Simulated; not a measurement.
YSb: from a trial structure to a relaxed crystal

Method: DFT PBE, scalar-relativistic, plane waves, PAW. Cutoff 420 eV, Γ-centred k mesh, Gaussian smearing, no spin polarisation in the final step.

The start puts YSb on the caesium chloride structure type (Pm-3m, No. 221), with Y in place of Cs, Sb in place of Cl, at a guessed volume.

```
CELL_PARAMETERS angstrom
3.91802 0.00000 0.00000
0.00000 3.91802 0.00000
0.00000 0.00000 3.91802
ATOMIC_POSITIONS crystal
Y 0.00000 0.00000 0.00000
Sb 0.50000 0.50000 0.50000
```

Cell and atoms relax at zero pressure; the relaxation can't lower the symmetry of the start. After a coarse first stage the cell is made exact in the group found at 0.06 Å.

Formation energies are uncorrected and refer to the elements' standard structures at the same level.

Question: Describe the relaxed structure.

Answer: It keeps Pm-3m (No. 221). The result has the caesium chloride structure. Conventional cell: a = 3.803 Å. Y has 8 Sb at 3.29 Å and 6 Y at 3.80 Å; Sb is coordinated by 8 Y at 3.29 Å and 6 Sb at 3.80 Å.

```xyz
2
Lattice="3.8025 0.0000 0.0000 0.0000 3.8025 0.0000 0.0000 0.0000 3.8025" Properties=species:S:1:pos:R:3 pbc="T T T"
Y     0.0000    0.0000    0.0000
Sb    1.9013    1.9013    1.9013
```

Question: What are its volume, energy, density and gap?

Answer: The volume per atom is 27.49 Å³. The density is 6.36 g/cm³ and the energy over the elements is -0.83 eV/atom. The gap on the 14×14×14 mesh is 0 eV (a metal).

The final run used a 14×14×14 mesh on its 2-atom cell and 0.10 eV smearing. For metals, differences of a few meV/atom aren't resolved. Spin–orbit coupling is left out. Symmetry constrained the relaxation, so the result can be a saddle point.

Cost: 3 runs of about 0.32 core-minutes in all, on Intel Xeon Platinum 8488C (Sapphire Rapids) (shared hosts).